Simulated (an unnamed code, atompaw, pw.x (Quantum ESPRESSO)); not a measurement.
# Equation-of-state test of one PAW (atompaw) potential (N)

* Element: N (Z = 7)
* Generator: atompaw 4.2.0.5
* Type: PAW
* Functional: PBE
* Relativity: scalar-relativistic
* Frozen core: [He]
* Valence charge: 5
* Reference configuration: 2s1 2p4
* Partial waves: 2s (bound): rc 1.15 bohr; 2s channel at -0.65 Ry: rc 2.40 bohr; 2p (bound): rc 2.40 bohr; 2p channel at 0.15 Ry: rc 2.40 bohr
* Local potential: bessel scheme, radius 2.35 bohr
* Core correction: smooth core density matched at 2.32 bohr
* Augmentation charge: besselshape compensation charge, radius 2.20 bohr; PAW radius 2.40 bohr; waves and projectors: custom rrkj gramschmidtortho

Atomic tests: cutoffs needed: 12 Ry and 21 Ry (the cutoffs (Ry, on a coarse ladder) from which the occupation-weighted sum of valence levels, in a spherical-Bessel basis at the reference potential, stays within 10 and 1 mRy of its value at 400 Ry); ghost test: no extra level below or beside the all-electron valence levels (s, p, d, f tested) (spherical-Bessel basis up to 400 Ry, 20 bohr box); lowest eigenvalue of the overlap operator: 0.19 (s channel).

Crystal test: fcc N in pw.x 7.5, no spin, 18³ k-points, Fermi–Dirac smearing 0.01 Ry, cutoffs 40/400 Ry. The reference is all-electron LAPW (unnamed code) with the same functional, mesh and smearing; V0 and B0 come from Birch–Murnaghan fits to the pressures at five volumes. Errors are pseudo minus all-electron; Δ is the rms difference of the E(V) curves that follow from these fits, minima aligned, over ±6 % about the mean V0. Mesh and smearing are coarse, so the numbers serve the comparison and aren't converged zero-temperature values; the lattice is a test structure that the element need not adopt. Spin polarisation is left out.

All-electron: a0 = 3.123 Å (V0 = 7.61 Å³/atom), B0 = 177.0 GPa.

Question: How far does the potential miss the all-electron equation of state?

Answer: mean pressure error (GPa): +35.14. The pressure does not cross zero within the volumes sampled, so no fit is given. The largest radius (2.40 bohr) exceeds half the bond length (2.09 bohr), so the spheres overlap, which is one possible source of error among others. This is a poor potential for the solid.

| V (Å³/atom) | P all-electron (GPa) | P pseudo (GPa) |
| --- | --- | --- |
| 7.222 | 10.44 | 54.05 |
| 7.412 | 5.03 | 43.75 |
| 7.602 | 0.28 | 34.82 |
| 7.792 | -3.90 | 27.08 |
| 7.982 | -7.58 | 20.29 |

Question: At the middle volume, how do free energy and pressure move when the wave cutoff is lowered (ecutrho held at 400 Ry)?

Answer:

| cutoff (Ry) | shift of F (meV/atom) | shift of P (GPa) |
| --- | --- | --- |
| 18 | +122.2 | -6.41 |
| 24 | +15.5 | +0.21 |
| 32 | +5.3 | -0.17 |

Input at the middle volume:

```
&control
  calculation='scf', prefix='x', pseudo_dir='./', outdir='./tmp', tstress=.true., disk_io='none'
/
&system
  ibrav=0, nat=1, ntyp=1, ecutwfc=40, ecutrho=400, nbnd=9,
  occupations='smearing', smearing='fd', degauss=0.01
/
&electrons
  conv_thr=1e-09, mixing_beta=0.4, electron_maxstep=70
/
ATOMIC_SPECIES
N 1.0 N.UPF
CELL_PARAMETERS angstrom
  0.00000000 1.56062762 1.56062762
  1.56062762 0.00000000 1.56062762
  1.56062762 1.56062762 0.00000000
ATOMIC_POSITIONS crystal
N 0.0000 0.0000 0.0000
K_POINTS automatic
18 18 18 0 0 0
```

```bash
pw.x < N.scf.in > N.scf.out
```

Lines of the output:

```
Message from routine setup:
     using ibrav=0 with symmetry is DISCOURAGED, use correct ibrav instead
     lattice parameter (alat)  =       4.1707  a.u.
     unit-cell volume          =      51.3008 (a.u.)^3
     number of electrons       =         5.00
     number of Kohn-Sham states=            9
     kinetic-energy cutoff     =      40.0000  Ry
     charge density cutoff     =     400.0000  Ry
     scf convergence threshold =      1.0E-09
     Exchange-correlation= SLA PW PBX PBC
     number of k points=   195  Fermi-Dirac smearing, width (Ry)=  0.0100
     iteration #  1     ecut=    40.00 Ry     beta= 0.40
     total energy              =     -27.84819321 Ry
     estimated scf accuracy    <       0.03549349 Ry
     iteration #  2     ecut=    40.00 Ry     beta= 0.40
     total energy              =     -27.85825420 Ry
     estimated scf accuracy    <       0.01313944 Ry
     iteration #  3     ecut=    40.00 Ry     beta= 0.40
     total energy              =     -27.85857294 Ry
     estimated scf accuracy    <       0.00002489 Ry
     iteration #  4     ecut=    40.00 Ry     beta= 0.40
     total energy              =     -27.85858284 Ry
     estimated scf accuracy    <       0.00000340 Ry
     iteration #  5     ecut=    40.00 Ry     beta= 0.40
     total energy              =     -27.85858379 Ry
     estimated scf accuracy    <       0.00000023 Ry
     iteration #  6     ecut=    40.00 Ry     beta= 0.40
     total energy              =     -27.85858383 Ry
     estimated scf accuracy    <          2.6E-09 Ry
     iteration #  7     ecut=    40.00 Ry     beta= 0.40
     the Fermi energy is     8.3937 ev
!    total energy              =     -27.85858384 Ry
     estimated scf accuracy    <          2.1E-10 Ry
     smearing contrib. (-TS)   =      -0.00332503 Ry
     The total energy is F=E-TS. E is the sum of the following terms:
     one-electron contribution =       3.13646995 Ry
     hartree contribution      =       1.88703740 Ry
     xc contribution           =      -4.69056923 Ry
     ewald contribution        =     -19.43292312 Ry
     one-center paw contrib.   =      -8.75527381 Ry
     convergence has been achieved in   7 iterations
          total   stress  (Ry/bohr**3)                   (kbar)     P=      348.22
     Message from routine punch:
     Nothing written, as per user request (disk_io='none')
```

The run at the middle volume (195 k-points, 7 iterations) took about 4.4 s on one core of a shared host (Intel(R) Xeon(R) Platinum 8488C, 96 threads, 744 GiB, load 27).
